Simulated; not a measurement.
Input and command of a calculation (plane waves; scalar-relativistic PAW potentials unless the input names others):

```yaml
crystal:
  lattice:
    - [4.7282795786, 0.0, 0.0]
    - [-2.3641397893, 4.0948102312, 0.0]
    - [0.0, 0.0, 2.7863475711]
  atoms:
    - { symbol: Zr, position: [0.3333333333, 0.6666666667, 0.5] }
    - { symbol: Zr, position: [0.6666666667, 0.3333333333, 0.5] }
    - { symbol: Ni, position: [0.0, 0.0, 0.0] }
basis:
  ecutwfc: 420
kpoints:
  mp_grid: { grid: [12, 12, 16] }
hamiltonian:
  xc: pbe
scf:
  occupations: { method: methfessel_paxton, width: 2.0 }
  max_iter: 80
output:
  forces: true
  eigenvalues: true
  stress: true
```

```bash
dft run input.yaml --threads 1 --pin off --max-ram 2560MiB --backend cpu --events-out ev --progress --plain --runs-dir out
```

Abridged log:
```
band count auto-derived: 33 (N_el = 42.0; filled up to band 21; 26 by the electrons, moments and atoms)
Pseudopotentials: kind: paw
Pseudopotential: Zr, paw, valence charge 12, recommended cutoff 420 eV (normal)
Pseudopotential: Ni, paw, valence charge 18, recommended cutoff 420 eV (normal)
Functional definition: PBE
Crystal: 3 atoms, lattice volume = 53.948 Å³
Basis set: ecut = 420 eV, 1047 PW (Γ), exchange–correlation on 64×64×40 points (8 copies of the dense FFT grid, shifted against one another)
Bands: 33, of which v1, the nominal top of the filled ones, is band 21 counted from 1 (20 counted from 0)
Symmetry: 24 space group operations
Space group: P6/mmm (ITA 191), of the structure as read, at distance tolerance 3.8e-5 Å
k-points: 171 of 2304
Initial density: superposition of atomic densities (neutral atoms: chi_scale 0, normalization atom), corrected by the library's trained network
Initial wavefunctions: pseudopotential atomic-orbital guess
Functional: x = pbe(κ = 0.804, μ = 0.21951497), c = pbe(β = 0.06672455)
SCF iter   1: F=—  HF=-14206.553176 eV  |F-HF|=—  |Δ(HF+E_count)|=         —  Δρ=3.56e-2  dr2=6.79e-1  ethr=1.77e-3  ⟨swp⟩=4.5  Hψ=18511  notcnv=0
SCF iter   2: F=—  HF=-14206.538950 eV  |F-HF|=—  |Δ(HF+E_count)|=   1.42e-2  S|Δr|=    0.00e0  Δρ=2.48e-2  dr2=3.51e-1  ethr=1.62e-3  ⟨swp⟩=1.0  Hψ=7011  notcnv=0
SCF iter   3: F=—  HF=-14206.525192 eV  |F-HF|=—  |Δ(HF+E_count)|=   1.38e-2  S|Δr|=    0.00e0  Δρ=4.97e-3  dr2=5.77e-3  ethr=8.36e-4  ⟨swp⟩=1.0  Hψ=5643  notcnv=0
SCF iter   4: F=—  HF=-14206.524431 eV  |F-HF|=—  |Δ(HF+E_count)|=   7.61e-4  S|Δr|=    0.00e0  Δρ=6.47e-4  dr2=7.85e-5  ethr=1.37e-5  ⟨swp⟩=1.6  Hψ=5860  notcnv=0
SCF iter   5: F=—  HF=-14206.524514 eV  |F-HF|=—  |Δ(HF+E_count)|=   8.35e-5  S|Δr|=    0.00e0  Δρ=2.28e-4  dr2=1.20e-5  ethr=1.87e-7  ⟨swp⟩=2.0  Hψ=9394  notcnv=0
SCF iter   6: F=—  HF=-14206.524512 eV  |F-HF|=—  |Δ(HF+E_count)|=   2.58e-6  S|Δr|=    0.00e0  Δρ=4.50e-5  dr2=6.45e-7  ethr=2.85e-8  ⟨swp⟩=2.1  Hψ=8624  notcnv=0
SCF iter   7: F=-14206.524512 eV  HF=-14206.524512 eV  |F-HF|=6.18e-11  |Δ(HF+E_count)|=   7.21e-8  S|Δr|=    0.00e0  Δρ=6.75e-6  dr2=9.47e-9  ethr=2.38e-10  ⟨swp⟩=5.1  Hψ=22333  notcnv=0
SCF 1 converged in 7 iterations: F = -14206.524512 eV  dr2 = 9.47e-9
SCF converged after 7 iterations
Stability not checked: this state was not tested for a lower state beside it, because cold or Methfessel-Paxton smearing, or corrected tetrahedra, fill the levels in a way that the test cannot read (fill_not_monotonic; see scf.lower_state_search)
Free energy (F): -14206.524512 eV
Harris-Foulkes:  -14206.524512 eV  (|F-HF|=6.18e-11)
Internal energy: -14206.288454 eV  (E = F + TS)
E sigma→0 (E₀):  -14206.465497 eV
Entropy (-TS):   -0.236058 eV (-78.686 meV/atom)
Fermi energy:    15.556314 eV
--- Forces (eV/Å), atoms counted from 1 ---
  atom   1  Zr     0.00000000     0.00000000     0.00000000
  atom   2  Zr     0.00000000     0.00000000     0.00000000
  atom   3  Ni     0.00000000     0.00000000     0.00000000
--- Stress (GPa, compression-positive) ---
        2.141541       0.000000       0.000000
        0.000000       2.141541       0.000000
        0.000000       0.000000       3.667640
  P = ⅓ Tr σ = 2.6502 GPa (26.502 kbar)
```

Task: What should be changed?

Result: The fault is a smearing of electronvolts (scf.occupations: {"method": "gaussian", "width": 0.1} → {"method": "methfessel_paxton", "width": 2.0}, the first being the value of the sound run). Setting it back cures it. The run converged all the same, with an energy at zero smearing 40.46 meV/atom above the reference's, pressure 2.65 GPa, largest force 0.000 eV/Å, no gap on the mesh, so convergence alone doesn't show that an input is right. A reference run on usual settings, whose relaxation ended at this geometry, converged, and the end of its own relaxation has pressure 0.00 GPa, largest force 0.000 eV/Å, no gap on the mesh.

Time: 7.1 s on 1 thread of Intel(R) Xeon(R) 6975P-C (Granite Rapids), on a shared host, peak memory 0.54 GiB.